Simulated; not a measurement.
# C started on an Al site next to C started on an Al site in wurtzite AlN, 96 atoms, charge +2

All numbers come from an electronic-structure code (PAW, plane waves, no spin–orbit coupling) at the single k point (¼, ¼, ¼) without its symmetry partners. The atoms were relaxed with PBEsol in a fixed cell; other functionals are single points on those atoms unless said otherwise. The valence top and gap of the host come from its small cell on a dense mesh, with the band extrema sought between the mesh points, lined up by the mean potential, PBEsol gap 4.09 eV, HSE06 gap 5.54 eV. The charge correction uses an assumed dielectric constant of 8.5.

Relaxed structure:

```cif
data_structure
_symmetry_space_group_name_H-M 'P 1'
_symmetry_Int_Tables_number 1
_cell_length_a 9.3414
_cell_length_b 10.7866
_cell_length_c 9.9671
_cell_angle_alpha 90.000
_cell_angle_beta 90.000
_cell_angle_gamma 90.000
_cell_volume 1004.30
loop_
_atom_site_label
_atom_site_type_symbol
_atom_site_fract_x
_atom_site_fract_y
_atom_site_fract_z
_atom_site_occupancy
Al1 Al 0.15700 0.07992 0.25043 1
Al2 Al 0.16721 0.08395 0.74813 1
Al3 Al 0.99391 0.32685 0.24941 1
Al4 Al 0.00406 0.33290 0.74910 1
Al5 Al 0.49512 0.09190 0.24957 1
Al6 Al 0.49802 0.08468 0.75062 1
Al7 Al 0.33646 0.33425 0.73724 1
Al8 Al 0.17596 0.57650 0.24920 1
Al9 Al 0.16932 0.58151 0.75051 1
Al10 Al 0.00128 0.83063 0.24898 1
Al11 Al 0.00126 0.83348 0.75051 1
Al12 Al 0.82753 0.08292 0.24986 1
Al13 Al 0.83297 0.08284 0.75049 1
Al14 Al 0.65889 0.34107 0.24661 1
Al15 Al 0.67438 0.33195 0.74627 1
Al16 Al 0.50563 0.57392 0.24715 1
Al17 Al 0.50390 0.58942 0.74618 1
Al18 Al 0.33490 0.83168 0.25011 1
Al19 Al 0.33421 0.83342 0.75086 1
Al20 Al 0.83625 0.58382 0.24790 1
Al21 Al 0.83698 0.58514 0.75224 1
Al22 Al 0.66437 0.83570 0.24889 1
Al23 Al 0.66777 0.83567 0.75140 1
Al24 Al 0.99510 0.16396 0.50070 1
Al25 Al 0.99909 0.16589 0.99830 1
Al26 Al 0.32638 0.16119 0.49181 1
Al27 Al 0.33156 0.17493 0.99667 1
Al28 Al 0.15957 0.41431 0.49126 1
Al29 Al 0.17543 0.41137 0.99699 1
Al30 Al 0.00413 0.66656 0.49943 1
Al31 Al 0.00387 0.66562 0.00014 1
Al32 Al 0.65760 0.16934 0.50296 1
Al33 Al 0.66578 0.16973 0.99989 1
Al34 Al 0.50405 0.41824 0.99938 1
Al35 Al 0.33519 0.65916 0.50290 1
Al36 Al 0.33816 0.66481 0.99998 1
Al37 Al 0.16668 0.91130 0.50054 1
Al38 Al 0.16846 0.91677 0.99878 1
Al39 Al 0.83565 0.42241 0.50233 1
Al40 Al 0.83498 0.41725 0.99878 1
Al41 Al 0.67670 0.66912 0.50132 1
Al42 Al 0.66784 0.66696 0.00080 1
Al43 Al 0.49887 0.91642 0.50032 1
Al44 Al 0.49919 0.91851 0.00043 1
Al45 Al 0.83195 0.91753 0.49933 1
Al46 Al 0.83381 0.91659 0.00074 1
C1 C 0.27715 0.30472 0.26285 1
C2 C 0.54857 0.44117 0.51719 1
N1 N 0.99452 0.16340 0.18947 1
N2 N 0.99953 0.16669 0.69098 1
N3 N 0.31746 0.19067 0.19510 1
N4 N 0.33378 0.16945 0.68177 1
N5 N 0.18402 0.39289 0.19526 1
N6 N 0.17099 0.41572 0.68133 1
N7 N 0.00791 0.66097 0.19106 1
N8 N 0.00415 0.66598 0.69095 1
N9 N 0.66322 0.17232 0.19381 1
N10 N 0.66523 0.16705 0.69078 1
N11 N 0.50667 0.42014 0.18082 1
N12 N 0.51367 0.42341 0.65401 1
N13 N 0.34030 0.66320 0.19389 1
N14 N 0.33491 0.66578 0.69074 1
N15 N 0.16870 0.91588 0.19021 1
N16 N 0.16834 0.91662 0.69124 1
N17 N 0.83527 0.41623 0.19138 1
N18 N 0.83768 0.41844 0.69039 1
N19 N 0.66763 0.66843 0.19375 1
N20 N 0.67121 0.66883 0.68955 1
N21 N 0.49651 0.92358 0.19175 1
N22 N 0.50017 0.91829 0.69151 1
N23 N 0.83348 0.91592 0.19215 1
N24 N 0.83447 0.91702 0.69031 1
N25 N 0.15979 0.07662 0.43996 1
N26 N 0.16874 0.08511 0.94041 1
N27 N 0.98959 0.33067 0.43924 1
N28 N 0.00418 0.33392 0.94091 1
N29 N 0.49594 0.08484 0.43864 1
N30 N 0.49667 0.08682 0.94370 1
N31 N 0.29163 0.31197 0.39511 1
N32 N 0.34133 0.33677 0.92596 1
N33 N 0.17028 0.57965 0.43831 1
N34 N 0.17066 0.57923 0.94364 1
N35 N 0.99874 0.83200 0.44022 1
N36 N 0.00120 0.83300 0.94178 1
N37 N 0.82447 0.08710 0.44137 1
N38 N 0.83129 0.08378 0.94134 1
N39 N 0.64068 0.35588 0.45408 1
N40 N 0.66889 0.33475 0.93372 1
N41 N 0.51151 0.55346 0.45440 1
N42 N 0.50355 0.58315 0.93362 1
N43 N 0.33633 0.82596 0.44173 1
N44 N 0.33456 0.83182 0.94173 1
N45 N 0.83731 0.58438 0.43939 1
N46 N 0.83557 0.58428 0.94229 1
N47 N 0.66402 0.83238 0.44034 1
N48 N 0.66618 0.83430 0.94230 1
```

Chemical potentials μ are those of reference phases of the elements at zero temperature by the same functional (the usual solids, diamond for C, grey Sn, and the molecules H2, N2, O2, F2, Cl2, Br2 and S8).

```tsv
functional	E(defect) − E(host) − Σ nμ + q·E_VBM (eV)	monopole (eV)	alignment (eV)	formation energy at E_F = VBM (eV)	moment (μB)	wall time, shared host
PBEsol	7.47	0.95	-0.35	8.07	0 (no spin)	67 s on NVIDIA H100 (relaxation)
```

(1) Estimate the formation energy and moment that HSE06 gives on these atoms.

HSE06 one-electron levels near the gap (the ten most localised at most), from the host's valence top, not corrected for the charge's images:

```csv
level (eV),spin,filling,atoms sharing it,element of the atom with most weight
-0.30,both,2.00,54.2,spread
-0.19,both,2.00,26.2,N
-0.14,both,2.00,46.3,spread
0.76,both,2.00,2.5,N
4.30,both,0.00,5.5,C
5.28,both,0.00,7.4,C
```

All elements are taken at their own reference at once; growth conditions shift these energies, within the limits that competing phases set.

One k point and a cell of this size can leave errors of several tenths of an eV in such numbers.

## Answers

(1) 7.63 eV at E_F = VBM (7.02 eV before the monopole term 0.95 eV and the alignment -0.34 eV), moment 0 (no spin).
